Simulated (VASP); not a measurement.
Wanted: the native input for a VASP 6.6.1 run.

```yaml
Task: relaxation of cell and atoms
Functional: PBE
Potentials_or_basis: VASP PAW PBE potentials, release 64 (Hf_pv, O)
Cutoff: 600 eV
k_mesh: 4 × 4 × 4
Occupations: gaussian, width 0.05 eV
Spin: no spin polarisation
Further_INCAR_settings: ALGO = Normal; EDIFF = 1e-06; IBRION = 2; EDIFFG = -0.02; NSW = 60; ISIF = 3
```

The structure of Hf2O3 lies in POSCAR:

```
Hf2O3
1.0
    5.1839410000      0.0240970000      0.0511890000
    0.0219990000      5.0199950000      0.0017188000
    0.0509380000      0.0022468000      5.0308850000
Hf O
4 6
Direct
    0.0186970000      0.9998670000      0.0057227000
    0.9803730000      0.5029730000      0.5046610000
    0.4740370000      0.9882520000      0.4945110000
    0.5064940000      0.4861530000      0.0023262000
    0.2921070000      0.2616710000      0.7412030000
    0.2823020000      0.7254630000      0.2581440000
    0.6771120000      0.2664860000      0.2935470000
    0.8034230000      0.2491490000      0.7892130000
    0.7930400000      0.7496190000      0.2223440000
    0.6711920000      0.7258250000      0.7168340000
```

The cell was built by a generator and needn't be a form met in nature.

These files were run (other wordings do the same):

INCAR

```
SYSTEM = Hf2O3
ALGO = Normal ; EDIFF = 1E-6
EDIFFG = -0.02 ; ENCUT = 600
GGA = PE ; IBRION = 2
ISIF = 3 ; ISMEAR = 0
LASPH = .TRUE. ; LCHARG = .FALSE.
LREAL = .FALSE. ; LWAVE = .FALSE.
NELM = 100 ; NSW = 60
PREC = Accurate ; SIGMA = 0.05
```

KPOINTS

```
k-points
0
G
  4 4 4
  0 0 0
```

Potentials or basis: VASP PAW PBE potentials, release 64 (Hf_pv, O).

The run is started by

```bash
$ cat potpaw_PBE.64/Hf_pv/POTCAR potpaw_PBE.64/O/POTCAR > POTCAR
$ mpirun -np 1 vasp_std > vasp.out
```

It gave:

- Relaxed volume: 12.90 Å³/atom
- Relaxed cell: a = 5.092 Å, b = 5.033 Å, c = 5.033 Å, α = 90.06°, β = 90.12°, γ = 90.13°
- Space group after relaxing (to 0.05 Å): Cm (No. 8)
- Energy gained by relaxing: 6.5 meV/atom
- Ionic steps: 42
- Pressure after relaxing: 0.0 GPa
- Largest force after relaxing: 0.017 eV/Å
- Band gap on the k mesh: 0.21 eV, indirect (least direct gap 0.64 eV)

Caveat: spin-orbit coupling is left out, which moves the levels of the heavy elements.

It took 86 min on 1 thread of Intel(R) Xeon(R) Platinum 8488C (Sapphire Rapids) (shared host), peak memory 0.4 GiB.
